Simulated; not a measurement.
Structures of PdS$_{3}$: which is lowest?

Plane-wave DFT with scalar-relativistic PAW potentials, cutoff 420 eV, Γ-centred meshes chosen by cell and gap, Gaussian smearing with energies taken to zero width. Every cell was relaxed (cell and atoms) in a run of its own, within the symmetry of its start. Functional: PBE.

Relaxed structures (starts from databases or built by putting these elements on another compound's sites):
A. P6/mmm, 4 atoms in the computed cell, a = 4.593 Å, c = 4.559 Å; sites (symmetry × multiplicity) Pd 6/mmm × 1, S -6m2 × 2 + 6/mmm × 1; start: built
B. Pm-3m, 4 atoms in the computed cell, a = 4.020 Å; sites (symmetry × multiplicity) Pd m-3m × 1, S 4/mm.m × 3; start: built

Task: Rank them by energy. Could pressure change the order?

Result:
```tsv
structure	group	E − E(lowest) (meV/atom)	V (Å³/atom)	gap on mesh (eV)
A	P6/mmm	0.0	20.83	0.00
B	Pm-3m	225	16.24	0.00
```

A is lowest, 225 meV/atom under B. B is denser by 4.59 Å³/atom, so pressure favours it: ΔE/ΔV, with ΔE in eV and 1 eV/Å³ = 160.2 GPa, gives about 8 GPa for equal enthalpy if both cells were rigid, a rough figure since the two compress differently. Other structures may lie lower than all of these, and vibrations aren't counted.

Of two timed runs behind this (PBE cell relaxation; inputs of 4 atoms), the shorter needed 25 s of wall time and the longer 58 s, on one thread of Arm Neoverse V2. Launch command: `dft run input.yaml --threads 1 --pin off --max-ram 2560MiB --backend cpu --events-out ev --progress --plain --runs-dir out`. The hosts were shared, and the program was a development build.
